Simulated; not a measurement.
Gradients around a point defect in SiS2 with Sb replacing Si

Defect: Sb replacing Si, cell charge +1, 36 atoms; a supercell of SiS2 (space group Ibam) built from a COD entry, with the ions relaxed around the defect (PBE).

```
CELL_PARAMETERS angstrom
-2.78200 4.77250 8.32800
5.56400 -9.54500 0.00000
5.56400 9.54500 -5.55200
ATOMIC_POSITIONS crystal
Sb 0.49980 0.24987 0.99975
Si 0.49975 0.25081 0.49983
Si 0.82326 0.91151 0.99972
Si 0.83412 0.91774 0.50122
Si 0.17651 0.58817 0.99977
Si 0.16652 0.58191 0.49971
Si 0.14436 0.07210 0.99973
Si 0.16772 0.08472 0.50070
Si 0.49897 0.74940 0.99976
Si 0.50081 0.75100 0.50037
Si 0.85423 0.42702 0.99975
Si 0.83392 0.41576 0.49968
S 0.09867 0.09572 0.16709
S 0.11159 0.10289 0.66615
S 0.44819 0.76966 0.16677
S 0.44336 0.76772 0.66500
S 0.81022 0.45428 0.17436
S 0.77664 0.43490 0.66490
S 0.55724 0.23218 0.33476
S 0.57740 0.23936 0.82513
S 0.89054 0.89953 0.33601
S 0.87551 0.89113 0.83235
S 0.22340 0.56468 0.33468
S 0.22550 0.56704 0.83277
S 0.30396 0.98774 0.45525
S 0.27223 0.96147 0.94942
S 0.63704 0.65397 0.45513
S 0.63048 0.64818 0.95275
S 0.96941 0.31853 0.45385
S 0.97998 0.32234 0.95189
S 0.33929 0.34416 0.05007
S 0.36405 0.34781 0.54576
S 0.69315 0.01342 0.04672
S 0.69806 0.01472 0.54670
S 0.04380 0.68939 0.04764
S 0.03032 0.67918 0.54483
```

Sites (sets of like atoms) are named by element and the number of their first atom in this list.

The defect sits at fractional position (0.4998, 0.2499, 0.9998).

Method: Kohn–Sham DFT, r2SCAN, plane waves and PAW, scalar-relativistic, 500 eV cutoff, Γ-centred 3×3×2 k-points, Fermi–Dirac smearing 0.01 eV, cell charge +1.

V_zz is the principal component of the electric field gradient with the largest magnitude, η = (V_xx − V_yy)/V_zz and C_Q = eQV_zz/h.

Moments used: Q(121Sb) = -543.0 mb; Q(33S) = -69.40 mb. A dash for C_Q marks nuclei without such a moment.

The last gradient column comes from a run on the pure host: its own cell of 6 atoms at the same lattice, r2SCAN, 8×8×8 k-points, ions relaxed with PBE. Small differences can come from the two k-meshes. The host run has forces up to 0.3 eV/Å, so its positions are off equilibrium and its gradients hang on them.

Q: List the sites by distance from the defect with their parameters.

A: The run is not spin-polarised.

| site | atoms alike | distance (Å) | to the next image (Å) | V_zz (10²¹ V/m²) | η | C_Q (MHz) | V_zz (η) in the pure host |
| --- | --- | --- | --- | --- | --- | --- | --- |
| Sb | 1 | 0.00 | 9.99 | -1.70 | 0.64 | 22.3 | Si -0.50 (0.54) |
| S31 | 1 | 2.36 | 7.76 | -18.05 | 0.85 | 30.3 | -13.02 (0.61) |
| S26 | 1 | 2.36 | 7.76 | -18.03 | 0.85 | 30.3 | -13.02 (0.61) |
| S17 | 2 | 2.37 | 8.03 | -18.04 | 0.84 | 30.3 | -13.02 (0.61) |
| Si11 | 1 | 2.95 | 7.71 | 1.44 | 0.86 | – | -0.50 (0.54) |
| Si7 | 1 | 2.96 | 7.70 | 1.62 | 0.88 | – | -0.50 (0.54) |
| Si10 | 1 | 6.21 | 6.22 | -0.51 | 0.71 | – | -0.50 (0.54) |
| S29 | 1 | 6.29 | 6.98 | -12.91 | 0.61 | 21.7 | -13.02 (0.61) |

The nearest sites are listed, then the nearest (where missing) and the farthest of each element: 8 of 33 sites, with |V_zz| up to 13.20 on the others.

Against the pure host, among the host's own atoms, the gradient tensor moves most on S31 at 2.36 Å, by 8.45 along its most changed direction (V_zz from -13.02 to -18.05); on S29, the farthest listed (6.29 Å), it moves by 0.11. On Si11 and Si7 the largest value lies along another axis than in the host, so the two V_zz can't be compared directly.

The impurity has 4 S at 2.36–2.37 Å.

The defect repeats with the cell of 36 atoms, so it feels its images. Si10 and S29 lie about as near to a second image as to the first, so V_zz and η there (zeros too) aren't those beside a lone defect. The shape of the repeated cell lowers the symmetry of the defect's site from 222 to 1, so η and the spread among like neighbours partly reflect the cell. A uniform background compensates the cell's charge. Without spin–orbit coupling (the program notes it for Sb) the gradients can shift by some per cent, and by up to a factor of two, as the program warns. Where η is near 1 the sign of V_zz means little. At these positions the forces reach 0.3 eV/Å with r2SCAN.

The run took 3.8 min of wall time (3.8 min of CPU time) and 2.9 GiB at its peak, on 1 thread of AMD EPYC 9R45 96-Core Processor (Zen 5) (x86_64; 48 cores open to the job, memory cap 3.0 GiB, no GPU), a shared host with a load of 0.7 a core.
